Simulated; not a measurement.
Theory: DFT PBE, scalar-relativistic, plane waves, PAW. All cells share a 420 eV cutoff and Γ-centred k meshes spaced about 0.3 Å⁻¹ or finer (0.25 for metals, 2π included). Collinear spin where magnetic atoms keep a moment.

All energies are static (0 K, no zero-point motion).

Compare these two cells of Gd2YN3, each relaxed at this level.

A. (ferromagnetic moments up to 6.9 μB)

```yaml
crystal:
  lattice:
    - [-1.75291, 2.47906, 5.26126]
    - [1.75291, -2.47906, 5.26126]
    - [1.75291, 2.47906, -5.26126]
  atoms:
    - { symbol: Y, position: [0.00000, 0.00000, 0.00000] }
    - { symbol: Gd, position: [0.66639, 0.66639, 0.00000] }
    - { symbol: Gd, position: [0.33360, 0.33360, 0.00000] }
    - { symbol: N, position: [0.83538, 0.33538, 0.50000] }
    - { symbol: N, position: [0.16462, 0.66462, 0.50000] }
    - { symbol: N, position: [0.50000, 0.00000, 0.50000] }
```

B. (ferromagnetic moments up to 6.9 μB)

```yaml
crystal:
  lattice:
    - [3.50574, 0.00000, 0.00000]
    - [-1.75287, 3.03606, 0.00000]
    - [0.00000, 0.00000, 8.59143]
  atoms:
    - { symbol: Y, position: [0.00000, 0.00000, 0.00000] }
    - { symbol: Gd, position: [0.33333, 0.66667, 0.33189] }
    - { symbol: Gd, position: [0.66667, 0.33333, 0.66810] }
    - { symbol: N, position: [0.66667, 0.33333, 0.16402] }
    - { symbol: N, position: [0.33333, 0.66667, 0.83598] }
    - { symbol: N, position: [0.00000, 0.00000, 0.50000] }
```

**Question.** Which placement of the atoms is lower in energy, and by how much?

**Answer.** They are level within the accuracy (under 1 meV/atom apart). The two share one framework of sites and differ in which element sits where. A has Y and Gd ordered on rock salt sites, space group Immm (No. 71), 15.2 Å³/atom and no gap on its mesh; B has Y and Gd ordered on rock salt sites, space group P-3m1 (No. 164), 15.2 Å³/atom and no gap. Counting N atoms around Gd and Y (those within 1.25 times the shortest such distance or 1.15 times the sum of covalent radii, 1.27 where that leaves under three), A and B both have Gd 6, Y 6. In A, Y is surrounded by 6 N at 2.46–2.48 Å, 10 Gd at 3.50–3.51 Å and 2 Y at 3.51 Å; Gd is surrounded by 6 N at 2.48–2.50 Å, 7 Gd at 3.50–3.51 Å and 5 Y at 3.50–3.51 Å; around N on a site of symmetry mm2 lie 2 Y at 2.46 Å and 4 Gd at 2.48–2.50 Å; 1 more site not described. In B, around Y lie 6 N at 2.47 Å, 6 Gd at 3.50 Å and 6 Y at 3.51 Å; Gd has 6 N at 2.49 Å, 3 Y at 3.50 Å and 9 Gd at 3.51–3.53 Å; around N on a site of symmetry 3m lie 3 Y at 2.47 Å and 3 Gd at 2.49 Å; 1 more site not described. Both come from trial cells of a structure search.

For metals, differences of a few meV/atom aren't resolved. The 4f shell of Gd is treated without a Hubbard U, which places its levels poorly. The magnetic state reached may not be the lowest. Cells relaxed within their symmetry can be saddle points.

Wall-clock times, where recorded: PBE cell relaxation (2 runs, 6 atoms), 5.9 to 10 min each on one thread; PBE phonon run, 8.6 min on 3 threads. They ran on Intel Xeon Platinum 8259CL (Skylake/Cascade Lake). Launch command of the longest: `dft run input.yaml --threads 1 --pin off --max-ram 2560MiB --backend cpu --events-out ev --progress --plain --runs-dir out`. The times give a sense of scale, and aren't a controlled comparison. The hosts were shared, so the times are rough. The program was a development build.
